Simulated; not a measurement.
Theory: DFT PBE, scalar-relativistic, plane waves, PAW. All cells share a 420 eV cutoff and Γ-centred k meshes spaced at most about 0.3 Å⁻¹ (about 0.25 or finer for metals, 2π included). Collinear spin in cells that started with moments and kept them past the coarse steps, no spin elsewhere.

Each of these unrelaxed guesses is relaxed in cell and atoms within its symmetry. A guess keeps its type if space group and coordination stay and the shape of the cell changes little (axis ratios within about 15 %, angles within 6°); the volume may change.

1. BaNaH

```
Na Ba H
1.0
     3.94881    0.00000    0.00000
     0.00000    3.94881    0.00000
     0.00000    0.00000    4.20287
Na Ba H
1 1 1
Direct
  0.50000 0.50000 0.00000
  0.00000 0.00000 0.50000
  0.00000 0.00000 0.00000
```

2. VMoS4 (collinear spin from parallel moments)

```
V Mo S
1.0
     2.79788   -3.35063    0.00000
     2.79788    3.35063    0.00000
     0.00000    0.00000    5.60528
V Mo S
1 1 4
Cartesian
  0.0000 0.0000 0.0000
  2.7979 0.0000 2.8026
  2.7979 -0.7021 0.0000
  2.7979 2.6479 2.8026
  2.7979 -2.6479 2.8026
  2.7979 0.7021 0.0000
```

3. Ta4FeN3 (collinear spin from parallel moments)

```
Ta Fe N
1.0
     4.84074    0.00000    0.00000
     0.00000    4.84074    0.00000
     0.00000    0.00000    4.84074
Ta Fe N
4 1 3
Cartesian
  0.0000 2.4204 2.4204
  2.4204 0.0000 2.4204
  2.4204 2.4204 0.0000
  2.4204 2.4204 2.4204
  0.0000 0.0000 0.0000
  2.4204 0.0000 0.0000
  0.0000 2.4204 0.0000
  0.0000 0.0000 2.4204
```

4. CsRuN2 (collinear spin from parallel moments)

```
Cs Ru N
1.0
     3.84680    0.00000    0.00000
     0.00000    3.84680    0.00000
     0.00000    0.00000    5.61619
Cs Ru N
1 1 2
Cartesian
  1.9234 1.9234 2.8840
  0.0000 0.0000 5.5993
  0.0000 0.0000 2.6753
  1.9234 1.9234 0.0737
```

5. LaSiO

```
La Si O
1.0
     4.36887    0.00000    0.00000
     0.00000    4.36887    0.00000
     0.00000    0.00000    3.56286
La Si O
1 1 1
Cartesian
  2.1844 2.1844 0.0000
  0.0000 0.0000 0.0000
  0.0000 0.0000 1.7814
```

Problem. Which guesses survive the relaxation?

Solution. Guesses 1, 3 and 5 keep their type. Symmetry leaves only the cell edge free in guess 3, so these can't change.

```
guess  kept  start group  end group  V start (Å³/atom)  V end  b/a and c/a, end over start  nearest neighbours start  nearest neighbours end
    1   yes       P4/mmm     P4/mmm               21.8   33.8                   1.00, 1.07           Ba 2, H 2, Na 4         Ba 2, H 2, Na 4
    2    no         Cmmm       Cmmm               17.5   18.9                   2.68, 1.00          Mo 10, S 1, V 10          Mo 8, S 5, V 8
    3   yes        Pm-3m      Pm-3m               14.2   13.7                   1.00, 1.00           Fe 6, N 6, Ta 6         Fe 6, N 6, Ta 6
    4    no         P4mm       P4mm               20.8   17.6                   1.00, 1.63           Cs 6, N 6, Ru 6       Cs 9, N 1/4, Ru 1
    5   yes       P4/mmm     P4/mmm               22.7   22.2                   1.00, 1.10           La 4, O 2, Si 2         La 4, O 2, Si 2
```

Neighbours count within 15 % of an atom's shortest distance; end groups are read at 0.02 Å (0.05 Å in metals).

Weakly bound directions are ill-defined at this level, which has no dispersion term (VMoS4 Cmmm). Spin–orbit coupling, which can matter for Ta, is left out. In LaSiO P4/mmm an odd number of electrons in the primitive cell allows no gap without spin; a larger cell or a magnetic state could open one. A magnetic state wasn't ruled out in cells without spin, among them LaSiO P4/mmm. No Hubbard U is applied to the 3d shell of V. The magnetic state reached may not be the lowest. Cells relaxed within their symmetry can be saddle points.

In counts of neighbours, a slash parts the counts of unlike sites.

Time and hardware: 5 of the runs behind this (PBE cell relaxation; inputs of 3 to 8 atoms) took 64 s to 30 min of wall time each (median 4.5 min), on one thread of Arm Neoverse N1 or Intel Xeon at 2.5 GHz (Skylake/Cascade Lake). Launch command: `dft run input.yaml --threads 1 --pin off --max-ram 2560MiB --backend cpu --events-out ev --progress --plain --runs-dir out`. The hosts were shared with other jobs. The program was a development build.
